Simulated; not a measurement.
**Na started midway between two neighbours in cubic perovskite SrHfO3, 41 atoms, charge +1**

All numbers come from an electronic-structure code (PAW, plane waves, no spin–orbit coupling) at the single k point (¼, ¼, ¼) without its symmetry partners. The atoms were relaxed with PBEsol in a fixed cell; other functionals are single points on those atoms unless said otherwise. The valence top and gap of the host come from its small cell on a dense mesh, with the band extrema sought between the mesh points, lined up by the mean potential, PBEsol gap 3.72 eV, HSE06 gap 5.38 eV. The charge correction uses an assumed dielectric constant of 26.

Cell: a = 8.211 Å, b = 8.211 Å, c = 8.211 Å, α = 90.00°, β = 90.00°, γ = 90.00°.

Nearest atoms after relaxation, from the placed atom (for vacancies from the middle of the vacant sites): O at 2.19 Å, O at 2.19 Å, O at 2.34 Å, O at 2.35 Å, Sr at 2.40 Å, Sr at 2.66 Å, O at 2.85 Å, O at 2.86 Å.

Chemical potentials μ are those of reference phases of the elements at zero temperature by the same functional (the usual solids, diamond for C, grey Sn, and the molecules H2, N2, O2, F2, Cl2, Br2 and S8).

```tsv
functional	E(defect) − E(host) − Σ nμ + q·E_VBM (eV)	monopole (eV)	alignment (eV)	formation energy at E_F = VBM (eV)	moment (μB)	wall time, shared host
PBEsol	-1.91	0.10	0.09	-1.72	0 (no spin)	13 s on NVIDIA GB300 (relaxation)
HSE06	-2.57	0.10	0.08	-2.39	0 (no spin)	15 s on NVIDIA GB300
```

(1) How does the monopole term follow by hand for this cubic cell?

All elements are taken at their own reference at once; growth conditions shift these energies, within the limits that competing phases set.

The ideal cubic host may itself distort, and that gain is in these energies.

One k point and a cell of this size can leave errors of several tenths of an eV in such numbers.

## Answers

(1) q²·α·e²/(4πε₀)/(2εL) with the Madelung constant α = 2.837 and e²/4πε₀ = 14.40 eV·Å: 1 × 2.837 × 14.40 / (2 × 26 × 8.211) = 0.10 eV.
